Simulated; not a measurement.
Computed with DFT PBE, scalar-relativistic, plane waves, PAW. Cutoff 420 eV, Γ-centred meshes of about 0.25 Å⁻¹ or finer for metals and 0.3 Å⁻¹ for insulators (2π included), Gaussian smearing. No spin polarisation.

This relaxed TaMo2C3 cell comes from a structure search over trial cells.

```cif
data_structure
_symmetry_space_group_name_H-M 'P 1'
_symmetry_Int_Tables_number 1
_cell_length_a 3.0401
_cell_length_b 3.0401
_cell_length_c 15.9710
_cell_angle_alpha 90.000
_cell_angle_beta 90.000
_cell_angle_gamma 120.000
_cell_volume 127.83
loop_
_atom_site_label
_atom_site_type_symbol
_atom_site_fract_x
_atom_site_fract_y
_atom_site_fract_z
_atom_site_occupancy
Ta1 Ta 0.00000 0.00000 0.00000 1
Ta2 Ta 0.00000 0.00000 0.50000 1
Mo1 Mo 0.33333 0.66667 0.66272 1
Mo2 Mo 0.33333 0.66667 0.83728 1
Mo3 Mo 0.66667 0.33333 0.16272 1
Mo4 Mo 0.66667 0.33333 0.33728 1
C1 C 0.66667 0.33333 0.91682 1
C2 C 0.33333 0.66667 0.08318 1
C3 C 0.66667 0.33333 0.75000 1
C4 C 0.66667 0.33333 0.58318 1
C5 C 0.33333 0.66667 0.41682 1
C6 C 0.33333 0.66667 0.25000 1
```

Task: Is this structure dynamically stable?

Result: As far as tested, yes. The phonons at Γ show no imaginary mode. (Phonon run: 12×12×2 k mesh, Gaussian smearing of 0.10 eV.) After random moves of the atoms it relaxes back. Other q points weren't tested. The optical modes at Γ run from 64 to 724 cm⁻¹. Ta has 6 C at 2.20 Å, 6 Ta at 3.04 Å and 6 Mo at 3.14 Å; Mo has 6 C at 2.17–2.24 Å, 1 Mo at 2.79 Å, 6 Mo at 3.04 Å and 3 Ta at 3.14 Å; C on a site of symmetry 3m is surrounded by 3 Mo at 2.17 Å and 3 Ta at 2.20 Å; C on a site of symmetry -6m2 is surrounded by 6 Mo at 2.24 Å.

Spin–orbit coupling, which can matter for Ta, is left out. Phonons of metals hang on the k mesh and the smearing.

Wall-clock times, where recorded: PBE cell relaxation (12 atoms), 2.3 min on one thread; PBE phonon run, 4.3 min on 3 threads. They ran on Intel Xeon Platinum 8259CL (Skylake/Cascade Lake). Launch command of the longer: `dft run input.yaml --threads 3 --pin off --max-ram 7680MiB --backend cpu --events-out ev --progress --plain --runs-dir out`. Each time covers all that its run computed. The hosts were shared, so the times are rough. The program was a development build.
